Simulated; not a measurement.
**Calculated field gradients at the nuclei for Sr3Ti2O7**

The cell is a structure deposited in the COD whose atoms were relaxed with PBE, the cell held.

Space group I4/mmm (No. 139); a = 3.8990, c = 20.4000 Å.

| site | Wyckoff | site symmetry | x | y | z |
| --- | --- | --- | --- | --- | --- |
| Sr1 | 2b | 4/mmm | 0.0000 | 0.0000 | 0.5000 |
| Sr2 | 4e | 4mm | 0.0000 | 0.0000 | 0.3153 |
| Ti | 4e | 4mm | 0.0000 | 0.0000 | 0.0978 |
| O6 | 2a | 4/mmm | 0.0000 | 0.0000 | 0.0000 |
| O7 | 4e | 4mm | 0.0000 | 0.0000 | 0.1942 |
| O9 | 8g | 2mm. | 0.0000 | 0.5000 | 0.0963 |

One atom of each set is listed; the run and its k-mesh use a cell of 12 atoms with edges of 10.57, 10.57, 10.57 Å.

Method: Kohn–Sham DFT, r2SCAN, plane waves and PAW, scalar-relativistic, 500 eV cutoff, Γ-centred 11×11×11 k-points, Fermi–Dirac smearing 0.02 eV.

Conventions: |V_zz| ≥ |V_yy| ≥ |V_xx|, η = (V_xx − V_yy)/V_zz, C_Q = eQV_zz/h.

⁸⁷Sr: I = 9/2, Q = 305.0 mb; ⁴⁹Ti: I = 7/2, Q = 247.0 mb; O-17: I = 5/2, Q = -25.58 mb. Nuclear quadrupole moments: year-2017 set (Pyykkö).

Task: What field gradients does the calculation give at each kind of site?

Result: 

| site | atoms | first shell | V_xx, V_yy, V_zz (10²¹ V/m²) | η | C_Q (MHz) |
| --- | --- | --- | --- | --- | --- |
| Sr1 | 1 | 12 O at 2.76–2.77 Å | -0.69, -0.69, 1.37 | 0.00 | 10.1 |
| Sr2 | 2 | 9 O at 2.47–2.76 Å | 2.39, 2.39, -4.77 | 0.00 | -35.2 |
| Ti | 2 | 6 O at 1.95–2.00 Å | -0.033, -0.033, 0.065 | 0.00 | 0.390 |
| O6 | 1 | 2 Ti at 2.00 Å, angle 180°; also 4 Sr at 2.76 Å | -0.92, -0.92, 1.85 | 0.00 | -1.14 |
| O7 | 2 | 1 Ti at 1.97 Å; also 5 Sr at 2.47–2.76 Å | 0.22, 0.22, -0.43 | 0.00 | 0.268 |
| O9 | 4 | 2 Ti at 1.95 Å, angle 178°; also 4 Sr at 2.66–2.77 Å | -0.46, -1.06, 1.52 | 0.39 | -0.943 |

An axis of threefold or higher order runs through Sr1, Sr2, Ti, O6 and O7, so V_zz lies along it and η is zero. At O9 V_zz points along the line of its two bonds (within 1°).

Without spin–orbit coupling (the program notes it for Sr) the gradients can shift by some per cent, and by up to a factor of two, as the program warns.

Timing: the run behind this (12 atoms in its input) took 81 s of wall time on 4 threads of Arm Neoverse V1, with a peak memory of 1.7 GiB. The command was `dft run input.yaml --threads 4 --pin off --max-ram 8192MiB --backend cpu --events-out ev --progress --plain --runs-dir out`. The host was shared with other jobs. The program was a development build.
